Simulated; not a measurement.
**Structure optimisation: iron, omega (AlB2-type)**

Method: DFT, PBEsol, plane waves (420 eV) with PAW, scalar-relativistic. (PAW data from PBE, frozen cores regenerated.)

k-point mesh 9×9×13, Fermi-Dirac smearing 0.05 eV, starting moments 2.50 ×3 μB. Cell and atoms relax.

Starting structure:

```
Fe
1.0
     4.05246    0.00000    0.00000
    -2.02623    3.50953    0.00000
     0.00000    0.00000    2.48416
Fe
3
Cartesian
  0.0000 0.0000 0.0000
  0.0000 2.3397 1.2421
  2.0262 1.1698 1.2421
```

Problem. The pressure at the start is -5.9 GPa. By how much does the volume change?

Solution. From 11.78 to 11.31 Å³ per atom, -3.9 %. The final cell has a = 4.100 Å, c = 2.331 Å (c/a = 0.568).

Problem. How much energy does the relaxation gain?

Solution. 56.3 meV per atom.

Path of the relaxation (the plane waves are chosen anew near the end, which can shift the energy a little):

| step | E − E(final) (meV/atom) | V (Å³/atom) | P (GPa) | max force (eV/Å) |
| --- | --- | --- | --- | --- |
| 0 | 56.31 | 11.777 | -5.94 | 0.000 |
| 1 | 13.03 | 11.504 | -2.84 | 0.000 |
| 2 | 3.51 | 11.248 | 1.31 | 0.000 |
| 3 | -0.08 | 11.262 | 0.72 | 0.000 |
| 4 | -0.22 | 11.312 | -0.01 | 0.000 |
| 5 | 0.00 | 11.312 | 0.01 | 0.000 |

Problem. Which magnetic state does it end in?

Solution. ferromagnetic, net 2.33 μB per atom; moments 2.46, 2.24 ×2 μB.

Time and hardware: the PBEsol relaxation behind this (3 atoms in its input) needed 36 s on 2 threads of AMD EPYC 7R13 (Zen 3). Command: `dft run input.yaml --threads 2 --pin off --max-ram 5120MiB --backend cpu --events-out ev --progress --plain --runs-dir out`. The host was shared, and the program was a development build.
